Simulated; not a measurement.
**ThCo5 single point**

input.yaml

```yaml
crystal:
  lattice:
    - [2.565894, 4.385031, 0.02657]
    - [-2.538098, 4.368983, 0.049194]
    - [-0.03622, 0.070028, 7.899278]
  atoms:
    - { symbol: Co, position: [0.514303, 0.50759, 0.259388] }
    - { symbol: Co, position: [0.499838, 0.511786, 0.765841] }
    - { symbol: Co, position: [0.508799, 0.980122, 0.284754] }
    - { symbol: Co, position: [0.505353, 0.008945, 0.756367] }
    - { symbol: Co, position: [0.991741, 0.491681, 0.244122] }
    - { symbol: Co, position: [0.010943, 0.511103, 0.760594] }
    - { symbol: Co, position: [0.335296, 0.334527, 0.994665] }
    - { symbol: Co, position: [0.338559, 0.327731, 0.523029] }
    - { symbol: Co, position: [0.633654, 0.669676, 0.001987] }
    - { symbol: Co, position: [0.670403, 0.642822, 0.497478] }
    - { symbol: Th, position: [0.004228, 0.009299, 0.998769] }
    - { symbol: Th, position: [0.976019, 0.005362, 0.496508] }
kpoints:
  mp_grid: { grid: [4, 4, 3], shift: [0.5, 0.0, 0.0] }
magnetization:
  spin_polarized: false
scf:
  occupations: { method: gaussian, width: 0.0438 }
  lower_state_search: "off"
  max_iter: 200
hamiltonian:
  pseudopotentials: { kind: paw }
  xc: r2scan
basis:
  ecutwfc: 500
  fft_grid_basis: typed
output:
  forces: true
  stress: true
  eigenvalues: true
  populations: true
  elf: true
  write_potential: true
  volumetric_format: npy
  dos:
    e_range: [-12, 8]
    de: 0.05
    projected: { site_lists: { Co: [Co], Th: [Th] } }
checkpoint:
  read: saved_state
```

Command:

```sh
dft run input.yaml --threads 2 --pin off --max-ram 2560MiB --backend cpu --events-out ev --progress --plain --runs-dir out
```

The run starts from an earlier solution of this cell. 

Output (shortened):

```
SCF iter   1: F=-77800.7364 eV  Δρ=5.78e-3  dr2=2.25e-2  dr2_τ=4.12e-2
SCF iter   2: F=-77800.3510 eV  Δρ=1.72e-2  dr2=4.56e-1  dr2_τ=6.10e-3  recentre
SCF iter   3: F=-77800.7455 eV  Δρ=4.64e-3  dr2=1.36e-2  dr2_τ=5.96e-3
SCF iter   4: F=-77800.7540 eV  Δρ=3.46e-3  dr2=3.77e-3  dr2_τ=4.35e-3
SCF iter   5: F=-77800.7554 eV  Δρ=2.44e-3  dr2=2.03e-3  dr2_τ=2.18e-3
SCF iter   6: F=-77800.7567 eV  Δρ=1.51e-3  dr2=5.40e-4  dr2_τ=8.93e-4
SCF iter   7: F=-77800.7569 eV  Δρ=4.22e-4  dr2=2.67e-4  dr2_τ=7.77e-6
SCF iter   8: F=-77800.7567 eV  Δρ=5.63e-4  dr2=5.40e-4  dr2_τ=4.79e-6
SCF iter   9: F=-77800.7567 eV  Δρ=5.85e-4  dr2=4.84e-4  dr2_τ=1.02e-5
SCF iter  10: F=-77800.7570 eV  Δρ=2.60e-4  dr2=9.62e-5  dr2_τ=2.15e-6
SCF iter  11: F=-77800.7571 eV  Δρ=2.70e-4  dr2=1.20e-4  dr2_τ=8.19e-7
SCF iter  12: F=-77800.7572 eV  Δρ=6.64e-5  dr2=5.37e-6  dr2_τ=1.87e-7
SCF iter  13: F=-77800.7572 eV  Δρ=1.43e-4  dr2=3.37e-5  dr2_τ=3.08e-7
SCF iter  14: F=-77800.7570 eV  Δρ=3.11e-4  dr2=1.73e-4  dr2_τ=1.37e-6  recentre
SCF iter  15: F=-77800.7571 eV  Δρ=1.71e-4  dr2=5.31e-5  dr2_τ=5.96e-7
SCF iter  16: F=-77800.7572 eV  Δρ=1.18e-4  dr2=2.89e-5  dr2_τ=1.98e-7
SCF iter  17: F=-77800.7572 eV  Δρ=2.56e-5  dr2=9.33e-7  dr2_τ=5.31e-8
SCF iter  18: F=-77800.7572 eV  Δρ=2.38e-5  dr2=6.84e-7  dr2_τ=1.88e-8
SCF iter  19: F=-77800.7572 eV  Δρ=4.66e-5  dr2=3.28e-6  dr2_τ=2.75e-8  recentre
SCF iter  20: F=-77800.7572 eV  Δρ=2.71e-5  dr2=1.25e-6  dr2_τ=1.23e-8
SCF iter  21: F=-77800.7572 eV  Δρ=2.65e-5  dr2=1.12e-6  dr2_τ=8.02e-9
SCF iter  22: F=-77800.7572 eV  Δρ=6.48e-6  dr2=4.85e-8  dr2_τ=4.30e-9
Free energy (F): -77800.7572 eV
Harris-Foulkes:  -77800.7572 eV  (|F-HF|=1.96e-8)
Internal energy: -77800.7356 eV  (E = F + TS)
E sigma→0 (E₀):  -77800.7464 eV
Entropy (-TS):   -0.0216 eV (-1.797 meV/atom)
Fermi energy:    16.6573 eV
--- Stress (GPa, compression-positive) ---
      -14.6261      -0.5632       1.0260
       -0.5632     -14.6134      -0.7748
        1.0260      -0.7748      -9.4763
  P = ⅓ Tr σ = -12.9053 GPa (-129.053 kbar)
```

Origin: a strained cell with displaced atoms, so it need not be a known compound. Caveats: no spin polarisation, so a magnetic state may lie lower; the k mesh is coarse if the cell is a metal; atoms or cell far from equilibrium.

It took 5.1 min on 2 threads of Arm Neoverse N1, on a shared host, peak memory 1.1 GiB, starting from a saved density.
